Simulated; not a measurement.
Method: DFT PBE, scalar-relativistic, plane waves, PAW, and for the lanthanide a 4f-in-core norm-conserving potential. All cells share a 770 eV cutoff and Γ-centred k meshes spaced about 0.3 Å⁻¹ or finer (0.25 for metals, 2π included). No spin polarisation in the final relaxations.

All energies are static (0 K, no zero-point motion). All come from trial cells, and lower structures may exist.

**Question.** Which of these relaxed structures of Cs4ErTe is the lowest in energy?
A.

```
Cs Er Te
1.0
    -5.74202    5.74202    3.04586
     5.74202   -5.74202    3.04586
     5.74202    5.74202   -3.04586
Cs Er Te
4 1 1
Cartesian
  1.8383 7.5804 1.5229
  -1.8383 3.9037 1.5229
  7.5804 -1.8383 1.5229
  3.9037 1.8383 1.5229
  0.0000 0.0000 3.0459
  0.0000 0.0000 0.0000
```

B.

```
Cs Er Te
1.0
     7.27163    0.00000    0.00000
    -3.63582    6.29742    0.00000
     0.00000    0.00000   10.17516
Cs Er Te
4 1 1
Cartesian
  0.0000 4.1983 3.4951
  3.6358 2.0991 3.4951
  0.0000 4.1983 8.9713
  3.6358 2.0991 8.9713
  0.0000 0.0000 1.0335
  0.0000 0.0000 8.3722
```

C.

```
Cs Er Te
1.0
     3.04084    1.75563   13.01521
    -3.04084    1.75563   13.01521
     0.00000   -3.51126   13.01521
Cs Er Te
4 1 1
Direct
  0.39561 0.39561 0.39561
  0.86939 0.86939 0.86939
  0.13061 0.13061 0.13061
  0.60439 0.60439 0.60439
  0.00000 0.00000 0.00000
  0.50000 0.50000 0.50000
```

D.

```
Cs Er Te
1.0
     5.25292    0.00000    0.00000
    -2.62646    4.54916    0.00000
     0.00000    0.00000   19.59673
Cs Er Te
4 1 1
Direct
  0.33333 0.66667 0.84321
  0.33333 0.66667 0.40038
  0.66667 0.33333 0.59962
  0.66667 0.33333 0.15679
  0.00000 0.00000 0.00000
  0.00000 0.00000 0.50000
```

**Answer.** A. It has space group I422 (No. 97); the next, B, with space group P6mm (No. 183), lies 70 meV/atom higher. Counting Cs or Er atoms around Te (for each partner element, those within 1.25 times its shortest distance or 1.15 times the sum of covalent radii, where it is the nearest in units of that sum or under 1.3; a plus sign parts groups by distance over the sum of covalent radii), the lowest has Te 2+8 and the next has Te 1+6.

The k mesh leaves some 4 meV/atom of noise in the energy of each metallic cell. These runs have no spin–orbit coupling, which can matter for Te. Cells relaxed within their symmetry can be saddle points. Some structure types and database cells were kept out of the candidates from the start, so a known form may be missing.

The lanthanide is trivalent by construction, without f bands, f moments or other valences.

Time and hardware: 6 of the runs behind this (PBE cell relaxation; inputs of 6 atoms) took 71 s to 10 min of wall time each (median 2.8 min), on one thread of Arm Neoverse V2. Launch command: `dft run input.yaml --threads 1 --pin off --max-ram 2816MiB --backend cpu --events-out ev --progress --plain --runs-dir out`. The hosts were shared, so the times are rough. The program was a development build.
